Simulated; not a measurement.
Computed with DFT PBE, scalar-relativistic, plane waves, PAW. Several structures of LaNb2N3 were relaxed, and the powder pattern of one of them was computed from 10° to 70° in 2θ (λ = 1.5406 Å; lines under 1 % are left out).

Cu Kα1 powder pattern (kinematic, no thermal factors).
```json
{"2θ (°)": "13.32", "relative intensity": "5"}
{"2θ (°)": "25.55", "relative intensity": "4"}
{"2θ (°)": "26.83", "relative intensity": "2"}
{"2θ (°)": "28.92", "relative intensity": "98"}
{"2θ (°)": "36.45", "relative intensity": "100"}
{"2θ (°)": "37.38", "relative intensity": "75"}
{"2θ (°)": "38.97", "relative intensity": "2"}
{"2θ (°)": "40.73", "relative intensity": "33"}
{"2θ (°)": "45.83", "relative intensity": "2"}
{"2θ (°)": "48.70", "relative intensity": "2"}
{"2θ (°)": "52.49", "relative intensity": "33"}
{"2θ (°)": "55.79", "relative intensity": "51"}
{"2θ (°)": "61.05", "relative intensity": "25"}
{"2θ (°)": "61.86", "relative intensity": "10"}
{"2θ (°)": "66.21", "relative intensity": "28"}
{"2θ (°)": "68.49", "relative intensity": "27"}
```

Problem. Which structure gives it?
A.

```cif
data_structure
_symmetry_space_group_name_H-M 'P4mm'
_symmetry_Int_Tables_number 99
_cell_length_a 2.9004
_cell_length_b 2.9004
_cell_length_c 9.3261
_cell_angle_alpha 90.000
_cell_angle_beta 90.000
_cell_angle_gamma 90.000
_cell_volume 78.46
loop_
_atom_site_label
_atom_site_type_symbol
_atom_site_symmetry_multiplicity
_atom_site_Wyckoff_symbol
_atom_site_fract_x
_atom_site_fract_y
_atom_site_fract_z
_atom_site_occupancy
La1 La 1 b 0.50000 0.50000 0.19127 1
Nb1 Nb 1 a 0.00000 0.00000 0.84783 1
Nb2 Nb 1 b 0.50000 0.50000 0.52223 1
N1 N 1 a 0.00000 0.00000 0.63896 1
N2 N 1 a 0.00000 0.00000 0.38022 1
N3 N 1 b 0.50000 0.50000 0.91949 1
```

B.

```cif
data_structure
_symmetry_space_group_name_H-M 'P4/mmm'
_symmetry_Int_Tables_number 123
_cell_length_a 3.4835
_cell_length_b 3.4835
_cell_length_c 6.6408
_cell_angle_alpha 90.000
_cell_angle_beta 90.000
_cell_angle_gamma 90.000
_cell_volume 80.59
loop_
_atom_site_label
_atom_site_type_symbol
_atom_site_symmetry_multiplicity
_atom_site_Wyckoff_symbol
_atom_site_fract_x
_atom_site_fract_y
_atom_site_fract_z
_atom_site_occupancy
La1 La 1 a 0.00000 0.00000 0.00000 1
Nb1 Nb 2 h 0.50000 0.50000 0.67164 1
N1 N 2 g 0.00000 0.00000 0.60932 1
N2 N 1 c 0.50000 0.50000 0.00000 1
```

C.

```cif
data_structure
_symmetry_space_group_name_H-M 'P6/mmm'
_symmetry_Int_Tables_number 191
_cell_length_a 5.6539
_cell_length_b 5.6539
_cell_length_c 2.8935
_cell_angle_alpha 90.000
_cell_angle_beta 90.000
_cell_angle_gamma 120.000
_cell_volume 80.10
loop_
_atom_site_label
_atom_site_type_symbol
_atom_site_symmetry_multiplicity
_atom_site_Wyckoff_symbol
_atom_site_fract_x
_atom_site_fract_y
_atom_site_fract_z
_atom_site_occupancy
La1 La 1 a 0.00000 0.00000 0.00000 1
Nb1 Nb 2 c 0.33333 0.66667 0.00000 1
N1 N 3 g 0.50000 0.00000 0.50000 1
```

Solution. B. Its strongest line, at 2θ = 36.45°, has d = λ/(2 sin θ) = 2.463 Å and is the (1 1 0) reflection of the conventional P4/mmm cell with a = 3.484 Å, c = 6.641 Å. The others have their strongest lines at 32.3° (A); 31.6° (C).

The cells needn't be stable.
